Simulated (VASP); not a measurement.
LaSb: single point with PBE

The system is LaSb.

```
CELL_PARAMETERS angstrom
0.00000 3.29127 3.29127
3.29127 0.00000 3.29127
3.29127 3.29127 0.00000
ATOMIC_POSITIONS crystal
La 0.00000 0.00000 0.00000
Sb 0.50000 0.50000 0.50000
```

The cell was built by a generator and needn't be a form met in nature.

| Item | Value |
| --- | --- |
| Program | VASP 6.6.1 |
| Task | single point |
| Functional | PBE |
| Potentials or basis | VASP PAW PBE potentials, release 64 (La, Sb) |
| Cutoff | 520 eV |
| k mesh | 7 × 7 × 7 |
| Occupations | fermi-dirac, width 0.02 eV |
| Spin | no spin polarisation |
| Dipole correction | no |
| Further INCAR settings | ALGO = Normal; EDIFF = 1e-06; NBANDS = 15 |

- Pressure: -0.8 GPa
- Band gap on the k mesh: none (metal or under the smearing width)

Levels at points of the mesh, in eV from the Fermi level:
```csv
k point,band 4,band 5,band 6,band 7,band 8,band 9,band 10,band 11,band 12,band 13
"(0.00, 0.00, 0.00)",-16.19,-8.72,0.28,0.28,0.28,1.38,1.38,1.38,1.95,2.01
```

It took 23 s on 1 thread of Intel(R) Xeon(R) Platinum 8259CL CPU @ 2.50GHz (Skylake/Cascade Lake), on a shared host, peak memory 0.22 GiB.

The run has no spin-orbit coupling, so splittings on La, Sb are missing.
